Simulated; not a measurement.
All numbers below come from DFT PBE, scalar-relativistic, plane waves, PAW. Cutoff 420 eV, Γ-centred meshes of about 0.25 Å⁻¹ or finer for metals and 0.3 Å⁻¹ for insulators (2π included), Gaussian smearing. No spin polarisation.

Temperature and zero-point effects are left out.

Two relaxed structures of Rb₃Sr₃Pb₂:

A.

```xyz
8
Lattice="5.5118 0.0000 0.0000 0.0000 5.5118 0.0000 0.0000 0.0000 12.2520" Properties=species:S:1:pos:R:3 pbc="T T T"
Rb    0.0000    0.0000    6.1260
Rb    0.0000    0.0000    0.0000
Rb    2.7559    2.7559    6.1260
Sr    0.0000    2.7559    9.3355
Sr    2.7559    0.0000    2.9166
Sr    2.7559    2.7559    0.0000
Pb    2.7559    0.0000    9.5858
Pb    0.0000    2.7559    2.6663
```

B.

```xyz
8
Lattice="6.0581 0.0000 0.0000 0.0000 6.3108 0.0000 0.0000 0.0000 9.9058" Properties=species:S:1:pos:R:3 pbc="T T T"
Rb    3.0291    3.1554    2.4792
Rb    3.0291    3.1554    7.4266
Rb    0.0000    3.1554    4.9529
Sr    0.0000    3.1554    0.0000
Sr    3.0291    0.0000    4.9529
Sr    3.0291    0.0000    0.0000
Pb    0.0000    0.0000    1.9590
Pb    0.0000    0.0000    7.9468
```

Problem. Which form is favoured at zero pressure, and by what margin per atom?

Solution. B is lower, by 8 meV/atom. A has space group P-4m2 (No. 115), 46.5 Å³/atom and no gap on its mesh; B has space group Pmmm (No. 47), 47.3 Å³/atom and no gap. Counting all near atoms (those within 1.25 times the shortest distance at each site; a plus sign parts nearer from farther groups; a slash parts the counts of unlike sites), A has Rb 12, Sr 12, Pb 8+4 and B has Rb 12/4+8, Sr 4+8/8+4/12+2, Pb 13. Both come from trial cells of a structure search, whose lowest cell (P-62m, 53.0 Å³/atom) lies 43 meV/atom below the lower of the two.

For metals, differences of a few meV/atom aren't resolved. These runs have no spin–orbit coupling, which can matter for Pb. Cells relaxed within their symmetry can be saddle points. Some structure types and database cells were kept out of the candidates from the start, so a known form may be missing.

Cost: 3 of the runs behind this (PBE cell relaxation; inputs of 8 atoms) took 5.7 to 7.7 min of wall time each, on one thread of Arm Neoverse V2. Launch command: `dft run input.yaml --threads 1 --pin off --max-ram 2560MiB --backend cpu --events-out ev --progress --plain --runs-dir out`. The hosts were shared with other jobs. The program was a development build.
